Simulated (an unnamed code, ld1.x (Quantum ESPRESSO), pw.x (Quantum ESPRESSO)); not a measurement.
**Equation-of-state test of one TM potential (nitrogen (N))**

| Quantity | Value |
| --- | --- |
| Element | N (Z = 7) |
| Generator | ld1.x (Quantum ESPRESSO) 7.5 |
| Type | norm-conserving Troullier–Martins (Kleinman–Bylander form) |
| Functional | PBE |
| Relativity | scalar-relativistic |
| Frozen core | [He] |
| Valence charge | 5 |
| Reference configuration | 2s2 2p3 |
| Partial waves | 2p (bound): rc 2.35 bohr; 3d channel at 0.45 Ry: rc 2.15 bohr; 2s (bound): rc 1.05 bohr |
| Local potential | the s channel |
| Core correction | Bessel-smoothed model core, default radius (core density twice the valence density) |

Crystal test: bcc N in pw.x 7.5, no spin, 18³ k-points, Fermi–Dirac smearing 0.01 Ry, cutoffs 145/580 Ry. The lattice is a test structure that the element need not adopt, and mesh and smearing are coarse. Spin polarisation is left out.

pw.x input:

```
&control
  calculation='scf', prefix='x', pseudo_dir='./', outdir='./tmp', tstress=.true., disk_io='none'
/
&system
  ibrav=0, nat=1, ntyp=1, ecutwfc=145, ecutrho=580, nbnd=9,
  occupations='smearing', smearing='fd', degauss=0.01
/
&electrons
  conv_thr=1e-09, mixing_beta=0.4, electron_maxstep=70
/
ATOMIC_SPECIES
N 1.0 N.UPF
CELL_PARAMETERS angstrom
  -1.21908154 1.21908154 1.21908154
  1.21908154 -1.21908154 1.21908154
  1.21908154 1.21908154 -1.21908154
ATOMIC_POSITIONS crystal
N 0.0000 0.0000 0.0000
K_POINTS automatic
18 18 18 0 0 0
```

```bash
pw.x < N.scf.in > N.scf.out
```

How does the run end?

It converges; the pressure is 4.08 GPa against -0.09 GPa from all-electron LAPW. The largest radius (2.35 bohr) exceeds half the bond length (2.00 bohr), so the spheres overlap, which is one possible source of error among others. This is a poor potential for the solid. The free energy does not fall steadily as the cutoff rises, most likely since the density grid, which shrinks with it, is too coarse for the model core; the lower cutoffs are not converged. Atomic configuration tests: 1 of 7 tests not solved or not reliable. The log shows:

```
Message from routine setup:
     using ibrav=0 with symmetry is DISCOURAGED, use correct ibrav instead
     lattice parameter (alat)  =       3.9902  a.u.
     unit-cell volume          =      48.9052 (a.u.)^3
     number of electrons       =         5.00
     number of Kohn-Sham states=            9
     kinetic-energy cutoff     =     145.0000  Ry
     charge density cutoff     =     580.0000  Ry
     scf convergence threshold =      1.0E-09
     Exchange-correlation= PBE
     number of k points=   195  Fermi-Dirac smearing, width (Ry)=  0.0100
     iteration #  1     ecut=   145.00 Ry     beta= 0.40
     total energy              =     -22.78538242 Ry
     estimated scf accuracy    <       0.00024518 Ry
     iteration #  2     ecut=   145.00 Ry     beta= 0.40
     total energy              =     -22.78548465 Ry
     estimated scf accuracy    <       0.00009311 Ry
     iteration #  3     ecut=   145.00 Ry     beta= 0.40
     total energy              =     -22.78549280 Ry
     estimated scf accuracy    <       0.00000066 Ry
     iteration #  4     ecut=   145.00 Ry     beta= 0.40
     total energy              =     -22.78549291 Ry
     estimated scf accuracy    <          5.9E-09 Ry
     iteration #  5     ecut=   145.00 Ry     beta= 0.40
     the Fermi energy is     9.1631 ev
!    total energy              =     -22.78549291 Ry
     estimated scf accuracy    <          3.7E-10 Ry
     smearing contrib. (-TS)   =      -0.00252891 Ry
     The total energy is F=E-TS. E is the sum of the following terms:
     one-electron contribution =       3.89176822 Ry
     hartree contribution      =       1.40826627 Ry
     xc contribution           =      -8.33658137 Ry
     ewald contribution        =     -19.74641711 Ry
     convergence has been achieved in   5 iterations
          total   stress  (Ry/bohr**3)                   (kbar)     P=       40.82
     Message from routine punch:
     Nothing written, as per user request (disk_io='none')
```

One of the runs behind this took 1 s of wall time on one thread of Arm Neoverse V2. The host was shared with other jobs, which can slow a run.
